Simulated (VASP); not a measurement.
Input of a VASP 6.6.1 run:

Contents of INCAR:

```
SYSTEM = Rh
PREC = Accurate ; ENCUT = 520
EDIFF = 1E-7 ; ISMEAR = 1
SIGMA = 0.1 ; LREAL = .False.
LASPH = .True. ; NELM = 120
ALGO = Normal ; ISIF = 3
LWAVE = .False. ; LCHARG = .False.
GGA = PS ; IBRION = 2
NSW = 90 ; EDIFFG = -0.01
LATTICE_CONSTRAINTS = .FALSE. .FALSE. .TRUE. ; KPAR = 4
```

KPOINTS

```
Automatic mesh
0
Gamma
  20 20 4
  0 0 0
```

Contents of POSCAR:

```
Rh
1.0
    2.6720857800      0.0000000000      0.0000000000
   -1.3360428900      2.3140941900      0.0000000000
    0.0000000000      0.0000000000     23.9992340600
Rh
11
Direct
    0.0000000000      0.0000000000      0.0000000000
    0.3333330000      0.6666670000      0.0909091100
    0.6666670000      0.3333330000      0.1818182100
    0.0000000000      0.0000000000      0.2727273200
    0.3333330000      0.6666670000      0.3636364200
    0.6666670000      0.3333330000      0.4545455300
    0.0000000000      0.0000000000      0.5454546400
    0.3333330000      0.6666670000      0.6363637400
    0.6666670000      0.3333330000      0.7272728500
    0.0000000000      0.0000000000      0.8181819500
    0.3333330000      0.6666670000      0.9090910600
```

Potentials or basis: VASP PAW PBE potentials, release 64 (Rh_pv).

The run is started by

```bash
$ cat potpaw_PBE.64/Rh_pv/POTCAR > POTCAR
$ mpirun -np 4 vasp_std > vasp.out
```

Problem. What does it give for the relaxed volume?

Solution. 13.50 Å³/atom.

Problem. Predict the band gap on the k mesh.

Solution. None (metal or under the smearing width).

Final structure:
```cif
data_structure
_symmetry_space_group_name_H-M 'P 1'
_symmetry_Int_Tables_number 1
_cell_length_a 2.6721
_cell_length_b 2.6721
_cell_length_c 24.0098
_cell_angle_alpha 90.000
_cell_angle_beta 90.000
_cell_angle_gamma 120.000
_cell_volume 148.46
loop_
_atom_site_label
_atom_site_type_symbol
_atom_site_fract_x
_atom_site_fract_y
_atom_site_fract_z
_atom_site_occupancy
Rh1 Rh 0.00000 0.00000 0.00033 1
Rh2 Rh 0.33333 0.66667 0.09103 1
Rh3 Rh 0.66667 0.33333 0.18172 1
Rh4 Rh 0.00000 0.00000 0.27271 1
Rh5 Rh 0.33333 0.66667 0.36362 1
Rh6 Rh 0.66667 0.33333 0.45455 1
Rh7 Rh 0.00000 0.00000 0.54547 1
Rh8 Rh 0.33333 0.66667 0.63638 1
Rh9 Rh 0.66667 0.33333 0.72737 1
Rh10 Rh 0.00000 0.00000 0.81806 1
Rh11 Rh 0.33333 0.66667 0.90876 1
```

Caveat: the PAW data sets were made with another functional, which shifts forces and pressure a little.

The PBEsol cell relaxation behind this (11 atoms in its input) took 31 min (wall time) on 4 MPI ranks of Intel Xeon 6975P-C (Granite Rapids). The host was shared with other jobs.
